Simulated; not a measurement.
The calculation used DFT PBE, scalar-relativistic, plane waves, PAW. All cells share a 420 eV cutoff and Γ-centred k meshes spaced at most about 0.3 Å⁻¹ (about 0.25 or finer for metals, 2π included). No spin polarisation in the final relaxations.

All energies are static (0 K, no zero-point motion). All come from trial cells, and lower structures may exist.

Problem. Order these relaxed structures of BeBi2C2 by energy, lowest first, with the energy over the lowest of them.
1. Space group P4/mmm (No. 123), tetragonal, a = 3.900 Å, c = 6.130 Å. Around Be lie 2 C at 2.41 Å and 4 Bi at 2.76 Å; Bi on its first site has 4 Be at 2.76 Å and 2 Bi at 3.07 Å; around Bi on its second site lie 8 C at 2.83 Å and 2 Bi at 3.07 Å; C has 1 C at 1.31 Å, 1 Be at 2.41 Å and 4 Bi at 2.83 Å.
2. Space group P-6m2 (No. 187), hexagonal, a = 3.606 Å, c = 10.273 Å. Be is surrounded by 2 C at 1.65 Å; Bi has 3 C at 2.33 Å; C has 1 Be at 1.65 Å and 3 Bi at 2.33 Å.
3. Space group P-3m1 (No. 164), trigonal, a = 5.027 Å, c = 4.615 Å. Around Be lie 2 C at 1.67 Å, 2 C at 2.94 Å and 6 Bi at 3.01 Å; Bi has 3 Be at 3.01 Å, 3 C at 3.03 Å, 3 Bi at 3.33 Å and 3 C at 3.60 Å; C has 1 C at 1.27 Å, 1 Be at 1.67 Å, 1 Be at 2.94 Å and 3 Bi at 3.03 Å.

Solution. 3 (0 meV/atom), 2 (272 meV/atom), 1 (506 meV/atom). Forms: 3 P-3m1; 2 P-6m2; 1 P4/mmm. Counting C atoms around Be and Bi (those within 1.25 times the shortest such distance or 1.15 times the sum of covalent radii; a plus sign parts nearer from farther groups; the shortest distance is added where it exceeds 1.18 times the sum of covalent radii; a slash parts the counts of unlike sites): cell 3 has Be 2, Bi 3+3 from 3.0 Å; cell 2 has Be 2, Bi 3; cell 1 has Be 2 from 2.4 Å, Bi 8 from 2.8 Å/8 from 3.7 Å. Cell 3 holds C–C pairs (shortest 1.27 Å); cell 1 holds C–C pairs (shortest 1.31 Å) (bonds between like non-metal atoms; other contacts aren't counted). Even the lowest lies +0.67 eV/atom against the elements.

Weakly bound directions are ill-defined at this level, which has no dispersion term (P-6m2), and this can change margins and order among such cells. Spin–orbit coupling, which can matter for Bi, is left out. Cells relaxed within their symmetry can be saddle points. Some candidate types were left out of the draw beforehand, so a known form may be missing.

Timing: 3 of the runs behind this (PBE cell relaxation; inputs of 5 atoms) needed 89 s to 2.5 min of wall time each, on one thread of Arm Neoverse V1. Launch command: `dft run input.yaml --threads 1 --pin off --max-ram 2560MiB --backend cpu --events-out ev --progress --plain --runs-dir out`. The hosts were shared with other jobs. The program was a development build.
